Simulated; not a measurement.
A relaxation computed with an electronic-structure code, from input to last step.

```yaml
crystal:
  lattice:
    - [4.3824138368, 0.0, 0.0]
    - [0.0, 4.3824138368, 0.0]
    - [0.0, 0.0, 2.8869428]
  atoms:
    - { symbol: Bi, position: [0.0, 0.0, 0.0] }
    - { symbol: Rh, position: [0.0, 0.5, 0.5] }
    - { symbol: Rh, position: [0.5, 0.0, 0.5] }
basis:
  ecutwfc: 420
kpoints:
  mp_grid: { grid: [4, 4, 6] }
hamiltonian:
  xc: pbe
scf:
  occupations: { method: gaussian, width: 0.1 }
  lower_state_search: "off"
output:
  forces: true
  stress: true
  eigenvalues: true
relax:
  adjacent_minimum: "off"
  f_tol: 0.04
  max_steps: 70
  cell: { stress_tol: 0.4 }
```

```bash
dft run input.yaml --threads 1 --pin off --max-ram 2560MiB --backend cpu --events-out ev --progress --plain --runs-dir out
```

All numbers below come from an electronic-structure code, DFT PBE, scalar-relativistic, plane waves, PAW.

Of 18 frames 10 are shown, positions in Å and forces in eV/Å; the SCF threshold varies from step to step. Steps run on the plane waves of an earlier cell, with a Pulay correction in the pressure. The basis is chosen afresh for the last frame, the zero of the energies, and at times for earlier ones too; energy and pressure step there, also at an unchanged geometry. Here that happened at steps 10 (-39 meV/atom, 2.8 GPa), 16 (-3 meV/atom, 0.3 GPa); the frames before carry an error of that size.

```xyz
3
Lattice="4.3824 0.0000 0.0000 0.0000 4.3824 0.0000 0.0000 0.0000 2.8869" Properties=species:S:1:pos:R:3:forces:R:3 pbc="T T T" step=1 free_energy_over_end_meV_per_atom=419.20 pressure_GPa=20.61
Bi    0.0000    0.0000    0.0000    0.0000    0.0000    0.0000
Rh    0.0000    2.1912    1.4435    0.0000    0.0000    0.0000
Rh    2.1912    0.0000    1.4435    0.0000    0.0000    0.0000
3
Lattice="4.3869 0.0000 0.0000 0.0000 4.3869 0.0000 0.0000 0.0000 3.1686" Properties=species:S:1:pos:R:3:forces:R:3 pbc="T T T" step=3 free_energy_over_end_meV_per_atom=179.71 pressure_GPa=1.85
Bi    0.0000    0.0000    0.0000    0.0000    0.0000    0.0000
Rh    0.0000    2.1935    1.5843    0.0000    0.0000    0.0000
Rh    2.1935    0.0000    1.5843    0.0000    0.0000    0.0000
3
Lattice="4.2328 0.0000 0.0000 0.0000 4.2328 0.0000 0.0000 0.0000 3.4049" Properties=species:S:1:pos:R:3:forces:R:3 pbc="T T T" step=5 free_energy_over_end_meV_per_atom=144.66 pressure_GPa=0.02
Bi    0.0000    0.0000    0.0000    0.0000    0.0000    0.0000
Rh    0.0000    2.1164    1.7024    0.0000    0.0000    0.0000
Rh    2.1164    0.0000    1.7024    0.0000    0.0000    0.0000
3
Lattice="4.0799 0.0000 0.0000 0.0000 4.0799 0.0000 0.0000 0.0000 3.6021" Properties=species:S:1:pos:R:3:forces:R:3 pbc="T T T" step=7 free_energy_over_end_meV_per_atom=134.87 pressure_GPa=-0.58
Bi    0.0000    0.0000    0.0000    0.0000    0.0000    0.0000
Rh    0.0000    2.0399    1.8011    0.0000    0.0000    0.0000
Rh    2.0399    0.0000    1.8011    0.0000    0.0000    0.0000
3
Lattice="4.0854 0.0000 0.0000 0.0000 4.0854 0.0000 0.0000 0.0000 3.5833" Properties=species:S:1:pos:R:3:forces:R:3 pbc="T T T" step=9 free_energy_over_end_meV_per_atom=134.46 pressure_GPa=0.13
Bi    0.0000    0.0000    0.0000    0.0000    0.0000    0.0000
Rh    0.0000    2.0427    1.7917    0.0000    0.0000    0.0000
Rh    2.0427    0.0000    1.7917    0.0000    0.0000    0.0000
3
Lattice="4.0854 0.0000 0.0000 0.0000 4.0854 0.0000 0.0000 0.0000 3.5833" Properties=species:S:1:pos:R:3:forces:R:3 pbc="T T T" step=10 free_energy_over_end_meV_per_atom=95.92 pressure_GPa=2.97
Bi    0.0000    0.0000    0.0000    0.0000    0.0000    0.0000
Rh    0.0000    2.0427    1.7917    0.0000    0.0000    0.0000
Rh    2.0427    0.0000    1.7917    0.0000    0.0000    0.0000
3
Lattice="4.0046 0.0000 0.0000 0.0000 4.0046 0.0000 0.0000 0.0000 3.7610" Properties=species:S:1:pos:R:3:forces:R:3 pbc="T T T" step=12 free_energy_over_end_meV_per_atom=51.70 pressure_GPa=1.45
Bi    0.0000    0.0000    0.0000    0.0000    0.0000    0.0000
Rh    0.0000    2.0023    1.8805    0.0000    0.0000    0.0000
Rh    2.0023    0.0000    1.8805    0.0000    0.0000    0.0000
3
Lattice="3.8669 0.0000 0.0000 0.0000 3.8669 0.0000 0.0000 0.0000 4.0423" Properties=species:S:1:pos:R:3:forces:R:3 pbc="T T T" step=14 free_energy_over_end_meV_per_atom=5.11 pressure_GPa=0.42
Bi    0.0000    0.0000    0.0000    0.0000    0.0000    0.0000
Rh    0.0000    1.9334    2.0211    0.0000    0.0000    0.0000
Rh    1.9334    0.0000    2.0211    0.0000    0.0000    0.0000
3
Lattice="3.8450 0.0000 0.0000 0.0000 3.8450 0.0000 0.0000 0.0000 4.1018" Properties=species:S:1:pos:R:3:forces:R:3 pbc="T T T" step=16 free_energy_over_end_meV_per_atom=0.39 pressure_GPa=0.22
Bi    0.0000    0.0000    0.0000    0.0000    0.0000    0.0000
Rh    0.0000    1.9225    2.0509    0.0000    0.0000    0.0000
Rh    1.9225    0.0000    2.0509    0.0000    0.0000    0.0000
3
Lattice="3.8360 0.0000 0.0000 0.0000 3.8360 0.0000 0.0000 0.0000 4.1280" Properties=species:S:1:pos:R:3:forces:R:3 pbc="T T T" step=18 free_energy_over_end_meV_per_atom=0.00 pressure_GPa=0.03
Bi    0.0000    0.0000    0.0000    0.0000    0.0000    0.0000
Rh    0.0000    1.9180    2.0640    0.0000    0.0000    0.0000
Rh    1.9180    0.0000    2.0640    0.0000    0.0000    0.0000
```

The start puts this composition into another compound's structure type, which needn't suit it. At the end the space group is P4/mmm (tolerance 0.05 Å).

Time: 47 s on 1 thread of Arm Neoverse V1 (shared host), peak memory 0.35 GiB.

The k mesh is coarse. Spin–orbit coupling is left out, which can shift energies with elements as heavy as these.